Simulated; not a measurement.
# Two self-consistent states of TiNiF6

Aim: solve TiNiF6 (a structure type of another compound, with these elements put in) from each of its saved states, at one geometry and mesh, and see which is lowest and how they differ.

Method: DFT, PBE, with on-site exact exchange 0.11 on Ni d, plane waves, PAW.

## Step 1: The cell

It takes space group Fm-3m (No. 225, cubic). The conventional cell has a = 7.805 Å, b = 7.805 Å, c = 7.805 Å, α = 90.00°, β = 90.00°, γ = 90.00°. Ti (site symmetry m-3m) is surrounded by 6 F at 1.97 Å. Ni (site symmetry m-3m) has 6 F at 1.94 Å as nearest neighbours. Around F (site symmetry 4mm) lie 1 Ni at 1.94 Å and 1 Ti at 1.97 Å.

Its coordinates follow in the input file.

The states: A, no atom with a moment over 0.3 μB (no spin polarisation); B, Ni2 up (collinear spin). Each run reads its own saved solution as saved_state.

## Step 2: Run from state A

File input.yaml:

```yaml
crystal:
  lattice:
    - [0.0, 3.90264518, 3.90264518]
    - [3.90264518, 0.0, 3.90264518]
    - [3.90264518, 3.90264518, 0.0]
  atoms:
    - { symbol: Ti, position: [0.0, 0.0, 0.0] }
    - { symbol: Ni, position: [0.5, 0.5, 0.5] }
    - { symbol: F, position: [0.748, 0.252, 0.252] }
    - { symbol: F, position: [0.252, 0.748, 0.252] }
    - { symbol: F, position: [0.252, 0.748, 0.748] }
    - { symbol: F, position: [0.748, 0.252, 0.748] }
    - { symbol: F, position: [0.252, 0.252, 0.748] }
    - { symbol: F, position: [0.748, 0.748, 0.252] }
kpoints:
  mp_grid: { grid: [5, 5, 5], shift: [0, 0, 0] }
magnetization:
  spin_polarized: false
scf:
  occupations: { method: gaussian, width: 0.0439 }
  lower_state_search: "off"
  max_iter: 200
hamiltonian:
  pseudopotentials: { kind: paw }
  xc: pbe
  hubbard:
    projectors: all-electron-ortho-atomic
    sites: [{ species: Ni, l: d, exx: { coeff: 0.11 } }]
basis:
  ecutwfc: 420
  fft_grid_basis: typed
output:
  forces: true
  stress: true
  eigenvalues: true
  bader: true
  populations: true
  elf: true
  write_potential: true
  volumetric_format: npy
  dos:
    e_range: [-12, 8]
    de: 0.05
    projected: { site_lists: { F: [F], Ni: [Ni], Ti: [Ti] } }
checkpoint:
  read: saved_state
```

Command:

```sh
dft run input.yaml --threads 1 --pin off --max-ram 2560MiB --backend cpu --events-out ev --progress --plain --runs-dir out
```

Output, cut to the lines that bear on the results:

```text
Warning: checkpoint.read: basis.xc_grid differs: saved 1, current 2 (points along each axis for each point of the dense box; where the key is left out runs that use forces, runs that use the stress, dielectric runs by a finite field, finite-displacement phonons, runs of [...]
Warning: RAYON_NUM_THREADS=1 ignored (pool sized by the plan → 1); use --threads N
Ti: projections on atomic orbitals take those of the free atom [Ne] 3s2 3p6 3d2 4s2, of charge +0.00 (hamiltonian.pseudopotentials.projection_atoms); the dataset's partial waves leave at most 4.1e-7 of an orbital's norm unspanned inside its sphere
Ni: projections on atomic orbitals take those of the free atom [Ne] 3s2 3p6 3d8 4s2, of charge +0.00 (hamiltonian.pseudopotentials.projection_atoms); the dataset's partial waves leave at most 1.6e-6 of an orbital's norm unspanned inside its sphere
F: projections on atomic orbitals take those of the free atom [He] 2s2 2p5, of charge +0.00 (hamiltonian.pseudopotentials.projection_atoms); the dataset's partial waves leave at most 1.6e-8 of an orbital's norm unspanned inside its sphere
[...]
Pseudopotentials: kind: paw
Pseudopotential: Ti, paw, valence charge 12, recommended cutoff 420 eV (normal), Ti.paw
Pseudopotential: Ni, paw, valence charge 18, recommended cutoff 420 eV (normal), Ni.paw
Pseudopotential: F, paw, valence charge 7, recommended cutoff 420 eV (normal), F.paw
Functional definition: PBE
[...]
Crystal: 8 atoms, lattice volume = 118.880 Å³
[...]
Fermi energy:    3.376848 eV
[...]
--- On-site exact exchange (per corrected site; eV) ---
  site 1 (l=d): alpha=0.1100 dc=exchange radial=all-electron (raw norm 1.0000)  F^k = [25.4615, 11.4576, 7.0711, 0.0000]  J_bar=1.3235  alpha(F0-J_bar)=2.6552
           E_x^HF=-110.019200  E_dc=-156.413953  alpha(E_x^HF-E_dc)=5.103423
--- Forces (eV/Å), atoms counted from 1 ---
  atom   1  Ti    -0.00000000     0.00000000     0.00000000
  atom   2  Ni     0.00000000    -0.00000000     0.00000000
  atom   3  F     -1.53458941    -0.00000000     0.00000000
  atom   4  F      0.00000000    -1.53458941     0.00000000
  atom   5  F      1.53458941     0.00000000     0.00000000
  atom   6  F     -0.00000000     1.53458941    -0.00000000
  atom   7  F      0.00000000     0.00000000    -1.53458941
  atom   8  F     -0.00000000     0.00000000     1.53458941
[...]
--- Stress (GPa, compression-positive) ---
       -4.083925       0.000000      -0.000000
        0.000000      -4.083925      -0.000000
       -0.000000       0.000000      -4.083925
  P = ⅓ Tr σ = -4.0839 GPa (-40.839 kbar)
--- Band table (eV; the first three rows and the last of 10) ---
[...]
Occupation matrices written to <dir>
--- Löwdin populations: 8 sites ---
  site symbol       q [e]
     0     Ti     10.3551
     1     Ni     16.6590
     2      F      7.4681
     3      F      7.4681
     4      F      7.4681
     5      F      7.4681
     6      F      7.4681
     7      F      7.4681
  spilling = 0.002462 (of n_electrons = 72.000000)
--- Bader charges: 8 sites ---
  site symbol  charge [e]  shift [e]
     0     Ti      2.4048     0.0024
     1     Ni      1.4891     0.0092
     2      F     -0.6490     0.0019
     3      F     -0.6490     0.0019
     4      F     -0.6490     0.0019
     5      F     -0.6490     0.0019
     6      F     -0.6490     0.0019
     7      F     -0.6490     0.0019
  estimated error of the sums over rays = 5.6e-4 e
```

Wall time 46 s (1 thread of Intel Xeon Platinum 8488C (Sapphire Rapids), shared host); peak memory 0.5 GiB.

## Step 3: State A: levels and charges

Counts of states in windows (eV from the Fermi level; tetrahedra), total and projected:

| from | to | total | F p | Ni d | Ti d |
| --- | --- | --- | --- | --- | --- |
| -8.0 | -7.0 | 2.00 | 1.61 | 0.02 | 0.15 |
| -7.0 | -6.0 | 7.39 | 6.04 | 0.63 | 0.51 |
| -6.0 | -5.0 | 8.61 | 7.35 | 0.69 | 0.50 |
| -5.0 | -4.0 | 10.95 | 10.06 | 0.45 | 0.37 |
| -4.0 | -3.0 | 7.06 | 7.00 | 0.03 | 0.02 |
| -3.0 | -2.0 | 0.00 | 0.00 | 0.00 | 0.00 |
| -2.0 | -1.0 | 6.00 | 0.97 | 4.91 | 0.11 |
| -1.0 | 0.0 | 1.95 | 0.21 | 1.46 | 0.20 |
| 0.0 | 1.0 | 8.05 | 1.29 | 1.60 | 4.96 |
| 1.0 | 2.0 | 0.00 | 0.00 | 0.00 | 0.00 |
| 2.0 | 3.0 | 2.17 | 0.37 | 0.04 | 1.56 |
| 3.0 | 4.0 | 1.83 | 0.44 | 0.10 | 1.21 |
| 4.0 | 5.0 | 0.04 | 0.00 | 0.00 | 0.00 |

By element, from the tables in the log (a charge is positive for electrons lost): Löwdin charges also hold the electrons that the projection spills.

| element | atoms | Bader charge (e) | Bader volume (Å³) | Löwdin charge (e) |
| --- | --- | --- | --- | --- |
| Ti | 1 | +2.40 | 7.6 | +1.65 |
| Ni | 1 | +1.49 | 8.2 | +1.34 |
| F | 6 | -0.65 | 15.4 | -0.47 |

The Löwdin projection spills 0.2 % of the electrons and depends on the orbitals chosen; where it disagrees with Bader's partition, neither is an observable.

Eigenvalues of the corrected shells' occupation matrices:

| atom | shell | spin | eigenvalues |
| --- | --- | --- | --- |
| Ni2 | d | each | 0.57 0.57 0.99 0.99 0.99 |

## Step 4: State B: the run

input.yaml: that of step 2 with these lines changed.

```diff
@@ -16,4 +16,15 @@
   mp_grid: { grid: [5, 5, 5], shift: [0, 0, 0] }
+  band_path:
+    path:
+      - [0.0, 0.0, 0.0]
+      - [0.5, 0.0, 0.5]
+      - [0.625, 0.25, 0.625]
+      - [0.375, 0.375, 0.75]
+      - [0.0, 0.0, 0.0]
+      - [0.5, 0.5, 0.5]
+      - [0.5, 0.25, 0.75]
+      - [0.5, 0.0, 0.5]
+    npoints: 10
 magnetization:
-  spin_polarized: false
+  spin_polarized: true
 scf:
```

Command:

```sh
dft run input.yaml --threads 1 --pin off --max-ram 2560MiB --backend cpu --events-out ev --progress --plain --runs-dir out
```

Output, cut to the lines that bear on the results:

```text
Warning: checkpoint.read: basis.xc_grid differs: saved 1, current 2 (points along each axis for each point of the dense box; where the key is left out runs that use forces, runs that use the stress, dielectric runs by a finite field, finite-displacement phonons, runs of [...]
Warning: RAYON_NUM_THREADS=1 ignored (pool sized by the plan → 1); use --threads N
Ti: projections on atomic orbitals take those of the free atom [Ne] 3s2 3p6 3d2 4s2, of charge +0.00 (hamiltonian.pseudopotentials.projection_atoms); the dataset's partial waves leave at most 4.1e-7 of an orbital's norm unspanned inside its sphere
Ni: projections on atomic orbitals take those of the free atom [Ne] 3s2 3p6 3d8 4s2, of charge +0.00 (hamiltonian.pseudopotentials.projection_atoms); the dataset's partial waves leave at most 1.6e-6 of an orbital's norm unspanned inside its sphere
[...]
--- Stress (GPa, compression-positive) ---
       -3.049056       0.000000      -0.000000
        0.000000      -3.049056      -0.000000
        0.000000      -0.000000      -3.049056
  P = ⅓ Tr σ = -3.0491 GPa (-30.491 kbar)
--- Band table (eV; the first three rows and the last of 20) ---
[...]
Occupation matrices written to <dir>
--- Löwdin populations: 8 sites ---
  site symbol       q [e]    m [muB]
     0     Ti     10.3355     0.0492
     1     Ni     16.5686     1.7236
     2      F      7.4853     0.0362
     3      F      7.4853     0.0362
     4      F      7.4853     0.0362
     5      F      7.4853     0.0362
     6      F      7.4853     0.0362
     7      F      7.4853     0.0362
  spilling = 0.002557 (of n_electrons = 72.000000)
--- Bader charges: 8 sites ---
  site symbol  charge [e]  shift [e]    m [muB]
     0     Ti      2.4465     0.0026     0.0530
     1     Ni      1.5458     0.0089     1.7639
     2      F     -0.6654     0.0019     0.0305
     3      F     -0.6654     0.0019     0.0305
     4      F     -0.6654     0.0019     0.0305
     5      F     -0.6654     0.0019     0.0305
     6      F     -0.6654     0.0019     0.0305
     7      F     -0.6654     0.0019     0.0305
  estimated error of the sums over rays = 5.5e-4 e
```

It took 61 s on 1 thread of Intel Xeon Platinum 8488C (Sapphire Rapids), shared host; peak memory 0.83 GiB.

## Step 5: What state B looks like

States per cell by energy window, from dos.tsv and pdos.tsv (tetrahedra; eV from the Fermi level):

| from | to | total | up | down | F p | Ni d | Ti d |
| --- | --- | --- | --- | --- | --- | --- | --- |
| -8.0 | -7.0 | 1.52 | 0.99 | 0.53 | 1.16 | 0.07 | 0.13 |
| -7.0 | -6.0 | 5.35 | 2.88 | 2.48 | 4.03 | 0.67 | 0.45 |
| -6.0 | -5.0 | 9.08 | 4.44 | 4.65 | 7.76 | 0.73 | 0.45 |
| -5.0 | -4.0 | 6.82 | 3.20 | 3.60 | 5.68 | 0.60 | 0.48 |
| -4.0 | -3.0 | 12.67 | 6.29 | 6.38 | 12.26 | 0.21 | 0.12 |
| -3.0 | -2.0 | 2.22 | 1.85 | 0.36 | 0.92 | 1.23 | 0.06 |
| -2.0 | -1.0 | 6.16 | 3.35 | 2.81 | 1.48 | 4.44 | 0.15 |
| -1.0 | 0.0 | 0.19 | 0.00 | 0.19 | 0.04 | 0.15 | 0.00 |
| 0.0 | 1.0 | 0.00 | 0.00 | 0.00 | 0.00 | 0.00 | 0.00 |
| 1.0 | 2.0 | 6.51 | 3.00 | 3.51 | 1.00 | 0.34 | 4.99 |
| 2.0 | 3.0 | 2.42 | 0.84 | 1.57 | 0.27 | 0.90 | 1.06 |
| 3.0 | 4.0 | 2.90 | 1.16 | 1.75 | 0.64 | 0.50 | 1.60 |
| 4.0 | 5.0 | 0.18 | 0.00 | 0.18 | 0.05 | 0.05 | 0.07 |

On the mesh the valence top lies at -1.01 eV and the conduction bottom at 1.01 eV on this scale.

By element, from the tables in the log (a charge is positive for electrons lost): Löwdin charges also hold the electrons that the projection spills.

| element | atoms | Bader charge (e) | Bader volume (Å³) | Löwdin charge (e) | Bader moment, size (μB) |
| --- | --- | --- | --- | --- | --- |
| Ti | 1 | +2.45 | 7.5 | +1.66 | 0.05 |
| Ni | 1 | +1.55 | 8.2 | +1.43 | 1.76 |
| F | 6 | -0.67 | 15.5 | -0.49 | 0.03 |

Löwdin charges rest on a small set of atomic orbitals that misses 0.3 % of the electrons, so they need not add up to the cell's charge and can differ from Bader's even in sign.

Occupation eigenvalues of the Hubbard shells:

| atom | shell | spin | eigenvalues |
| --- | --- | --- | --- |
| Ni2 | d | up | 0.98 0.98 0.99 0.99 0.99 |
| Ni2 | d | down | 0.12 0.12 0.99 0.99 0.99 |

The main site moments: Ni2 up.

## Step 6: The states side by side

| state | free energy (meV/atom) | largest site moment (μB) | size of the net moment (μB/cell) | gap (eV) | pressure (GPa) | largest force (eV/Å) | SCF cycles |
| --- | --- | --- | --- | --- | --- | --- | --- |
| A | 224.3 | – | – | metal | -4.1 | 1.53 | 12 |
| B | 0.0 | 1.71 | 2.00 | 2.00 | -3.0 | 2.14 | 9 |

**Reading.** State B wins by 224.3 meV per atom over A. They differ in kind: A is a metal, B is gapped. The atoms are far from rest (forces to 2.1 eV/Å), so order and character hold for this geometry alone. At the same volume their pressures differ by 1.0 GPa, the state with the larger moments having the higher pressure, so it wants the larger volume. Not all runs allow spin: where it is off, the gap in energy is mostly the cost of forbidding moments, not two ends of one search.

Keep in mind: gaps of Fe, Co and Ni magnets can come out low on these datasets.
